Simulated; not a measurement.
input.yaml

```yaml
crystal:
  lattice:
    - [2.7576396717, 0.0, 0.0]
    - [-1.3788198358, 2.3881860102, 0.0]
    - [0.0, 0.0, 9.1091871401]
  atoms:
    - { symbol: Pd, position: [0.0, 0.0, 0.0], spin: 0.393 }
    - { symbol: Pd, position: [0.0, 0.0, 0.5], spin: 0.393 }
    - { symbol: Pd, position: [0.3333333333, 0.6666666667, 0.25], spin: 0.412 }
    - { symbol: Pd, position: [0.6666666667, 0.3333333333, 0.75], spin: 0.412 }
hamiltonian:
  xc: r2scan
  pseudopotentials:
    kind: paw
    paw:
      Pd: "pseudopotentials/Pd.paw"
basis:
  ecutwfc: 500
  fft_grid_basis: typed
kpoints:
  mp_grid: { grid: [17, 17, 5], shift: [0, 0, 0] }
magnetization:
  spin_polarized: true
scf:
  occupations: { method: fermi_dirac, width: 0.05 }
output:
  write_density: true
  write_potential: true
  elf: true
  volumetric_format: npy
```

Output

```
Engine: dft, x86_64-unknown-linux-gnu
Pseudopotentials: kind: paw
Pseudopotential: Pd, paw, valence charge 18, recommended cutoff 500 eV (meta_gga) 
Functional definition: r2SCAN
  parameter k0 = 0.174
  parameter k1 = 0.065
  parameter a1 = 4.9479
  exchange = r2scan_x(k0 = k0, k1 = k1, a1 = a1)
  correlation = r2scan_c
Crystal: 4 atoms, lattice volume = 59.991 Å³
Basis set: ecut = 500 eV, 1497 PW (Γ), exchange–correlation on 96×96×288 points (64 copies of the dense FFT grid, shifted against one another)
Bands: 45, of which v1, the nominal top of the filled ones, is band 36 counted from 1 (35 counted from 0)
Symmetry: 24 space group operations
Space group: P63/mmc (ITA 194), of the structure as read, at distance tolerance 3.9e-5 Å
Magnetic group: BNS 194.263 (UNI 1493), of the structure as read, at distance tolerance 3.9e-5 Å
k-points: 99 of 1445
Non-local potential: Pd, projectors of the file, l = 0: 2, l = 1: 2, l = 2: 2, l = 3: 1
PAW form: soft (Blöchl's): semilocal exchange-correlation on the pseudo side does not see the compensation charge
PAW frozen core: Pd, regenerated for the run's functional (the file was generated under x = pbe(κ = 0.804, μ = 0.2195149727645171), c = pbe(β = 0.06672455060314922))
PAW one-centre angular grid: Pd, 590 points (default); XC on 160 Gauss nodes
Initial density: superposition of atomic densities (chi_scale 0.1, normalization cell)
Starting moments: Σ|m| = 1.61 μB on 4 of 4 sites
Initial wavefunctions: pseudopotential atomic-orbital guess
Functional: x = r2scan, c = r2scan; τ floored in thin density (d = 2e-4 eV/Å³)
SCF iter   1: F=—  HF=-27945.286474 eV  |F-HF|=—  |Δ(HF+E_count)|=         —  Δρ=6.47e-2 (↑6.47e-2 ↓6.46e-2)  dr2=1.01e1  dr2_τ=4.80e-2  dr2_m=1.27e-2  M=1.478 μB ∫|m|=1.521 μB  β_m=0.30  ethr=3.10e-3  ⟨swp⟩=6.3  Hψ=32093  notcnv=0  defer=22
spin=Collinear: Kerker preconditioning applied to the charge; magnetization (m = ρ↑ − ρ↓) channel mixes plain (no charge-response kernel on spin).
SCF iter   2: F=—  HF=-27943.446391 eV  |F-HF|=—  |Δ(HF+E_count)|=    1.84e0  Δρ=3.94e-2 (↑3.52e-2 ↓3.94e-2)  dr2=3.41e0  dr2_τ=3.99e-2  dr2_m=8.83e-3  M=1.538 μB ∫|m|=1.606 μB  β_m=1.00  ethr=3.10e-3  ⟨swp⟩=2.3  Hψ=15584  notcnv=0  defer=508  κ⁻¹=1.0e0(r=1)
spin-set hold released at iteration 2 (site moments show no strong build): the magnetisation degrees of freedom join the quasi-Newton model from the next iteration; the mixer history was kept
SCF iter   3: F=—  HF=-27942.806529 eV  |F-HF|=—  |Δ(HF+E_count)|=   6.40e-1  Δρ=1.31e-2 (↑1.16e-2 ↓1.31e-2)  dr2=1.68e-1  dr2_τ=1.82e-2  dr2_m=5.47e-3  M=1.633 μB ∫|m|=1.762 μB  β_m=1.20  ethr=3.10e-3  ⟨swp⟩=2.2  Hψ=13779  notcnv=0  defer=508  κ⁻¹=1.4e-2(r=2)
...
SCF iter  14: F=—  HF=-27942.970324 eV  |F-HF|=—  |Δ(HF+E_count)|=   2.25e-7  Δρ=1.03e-5 (↑1.03e-5 ↓1.00e-5)  dr2=1.01e-7  dr2_τ=4.39e-9  dr2_m=4.09e-10  M=1.698 μB ∫|m|=1.881 μB  β_m=1.20  ethr=1.39e-10  ⟨swp⟩=7.9  Hψ=26816  notcnv=0  κ⁻¹=3.5e-5(r=8)
SCF iter  15: F=-27942.970325 eV  HF=-27942.970325 eV  |F-HF|=4.45e-8  |Δ(HF+E_count)|=   1.64e-7  Δρ=3.27e-6 (↑3.27e-6 ↓2.95e-6)  dr2=8.13e-9  dr2_τ=4.03e-10  dr2_m=6.56e-10  M=1.698 μB ∫|m|=1.881 μB  ethr=1.39e-10  ⟨swp⟩=3.0  Hψ=21771  notcnv=0
SCF 1 converged in 15 iterations: F = -27942.970325 eV  dr2 = 8.13e-9
this state was not tested for a lower state beside it, because the mixer in use, unlike msr1, does not test its closes by its own steps (another_mixer; see scf.mixing.algorithm and scf.lower_state_search)
SCF converged after 15 iterations
Magnetization: 1.6985 μB (36.8492 up, 35.1508 down)
Absolute magnetization: 1.8813 μB (∫|ρ↑−ρ↓|, with the PAW one-centre terms)
Spin contamination: 0.0112 ħ² per cell (⟨S²⟩ above its minimum at these occupations)
Per-site moments (μB) at R_I (Å): [(0.438187482079176, 1.1375263645819709), (0.4381874820791759, 1.1375263645819709), (0.4530635033333101, 1.1375263645819709), (0.45306350333331047, 1.1375263645819709)]
Free energy (F): -27942.970325 eV
Harris-Foulkes:  -27942.970325 eV  (|F-HF|=4.45e-8)
Internal energy: -27942.927201 eV  (E = F + TS)
E sigma→0 (E₀):  -27942.948763 eV
Entropy (-TS):   -0.043124 eV (-10.781 meV/atom)
Fermi energy:    19.247719 eV
--- Per-component energies (eV) ---
  E_band       = -644.556665
  E_kinetic    = 2060.756879
  E_local      = -7106.856009  (includes V_loc(G=0)·N_el)
  E_nonlocal   = 871.174268
  E_hartree    = 2891.322659
  E_xc         = -640.853568
  E_vxc        = -929.307529  (∫ρ·V_xc dr)
  E_paw        = -15088.614454  (= ΣΔE_a)
  E_vpaw       = -1391.253253  (= ΣTr[D̂ρ^β])
  E_aug_tail   = 0.000428  (compensation charges beyond the density's cutoff)
  E_vtau       = 68.283905  (kinetic-family band-sum trace: ∫τ·v_τ [+ j·A + Jᵃ·Aᵃ] dr)
  E_ewald      = -10928.049058
  E_core_change = -1.808346  (= ΣΔE_core)
  E_smearing   = -0.043124  (= −TS)
  E_closure    = 0.000000  (closes the sum)
  Σ components = -27942.970325   (vs F -27942.970325, Δ=0.00e0)
--- Band table (eV; the first three rows and the last of 198) ---
  k-point 0 ↑: bands = ["-67.4695", "-67.4555", "-67.4239", "-67.4099", "-32.5216", "-32.3569", "-32.2949", "-32.2142", "-32.2142", "-32.1936", "-32.1936", "-32.1783", "-32.1783", "-32.1576", "-32.1576", "-32.1266", "12.1718", "13.7274", "13.7401", "13.7563", "16.0042", "16.0756", "16.0756", "16.0930", "16.0930", "16.1645", "16.2297", "16.3644", "16.3644", "16.4296", "16.4296", "17.4467", "17.4467", "17.8910", "17.8910", "18.2279", "18.2279", "18.7897", "18.7897", "20.4654", "26.4319", "33.8324", "33.9908", "36.7310", "36.9107"]
  k-point 1 ↑: bands = ["-67.4685", "-67.4574", "-67.4221", "-67.4109", "-32.5123", "-32.3935", "-32.2579", "-32.2129", "-32.2129", "-32.1973", "-32.1973", "-32.1745", "-32.1745", "-32.1589", "-32.1589", "-32.1361", "12.2633", "13.3915", "13.7488", "13.8867", "15.8891", "15.9778", "16.0951", "16.0951", "16.1162", "16.1162", "16.3347", "16.3347", "16.3952", "16.3952", "16.8884", "17.4892", "17.4892", "17.8340", "17.8340", "18.3063", "18.3063", "18.7471", "18.7471", "20.0102", "27.0147", "32.0575", "35.4620", "36.8167", "37.0581"]
  k-point 2 ↑: bands = ["-67.4656", "-67.4614", "-67.4180", "-67.4138", "-32.4855", "-32.4440", "-32.2092", "-32.2092", "-32.2064", "-32.2036", "-32.2036", "-32.1682", "-32.1682", "-32.1638", "-32.1626", "-32.1626", "12.5284", "12.9325", "13.8052", "13.8708", "15.8501", "15.9116", "16.1452", "16.1452", "16.1661", "16.1661", "16.2800", "16.2800", "16.3165", "16.3165", "17.5939", "17.5939", "17.7196", "17.7196", "17.8780", "18.4664", "18.4664", "18.6292", "18.6292", "18.9986", "28.4081", "30.1666", "36.4265", "37.0098", "37.1008"]
  k-point 98 ↓: bands = ["-66.9187", "-66.9187", "-66.9013", "-66.9012", "-31.9691", "-31.9663", "-31.9499", "-31.9395", "-31.9018", "-31.8903", "-31.8795", "-31.8624", "-31.7637", "-31.7573", "-31.7453", "-31.7326", "14.8599", "14.8845", "15.2842", "15.3360", "15.5521", "15.6066", "15.7516", "15.8539", "16.4734", "16.4894", "16.5331", "16.6745", "17.4980", "17.5452", "18.0662", "18.1234", "19.0179", "19.1151", "19.2962", "19.3252", "25.2863", "25.3942", "25.9772", "26.0038", "27.1243", "27.5343", "29.3372", "29.4187", "30.5508"]
```

Command:

```sh
dft run input.yaml --threads 1 --pin off --max-ram 3584MiB --backend cpu --events-out ev --progress --plain --runs-dir out
```

On 1 thread of Intel(R) Xeon(R) Platinum 8259CL CPU @ 2.50GHz (Skylake/Cascade Lake) (shared host) this took about 110 s of wall time and 110 s of CPU time.
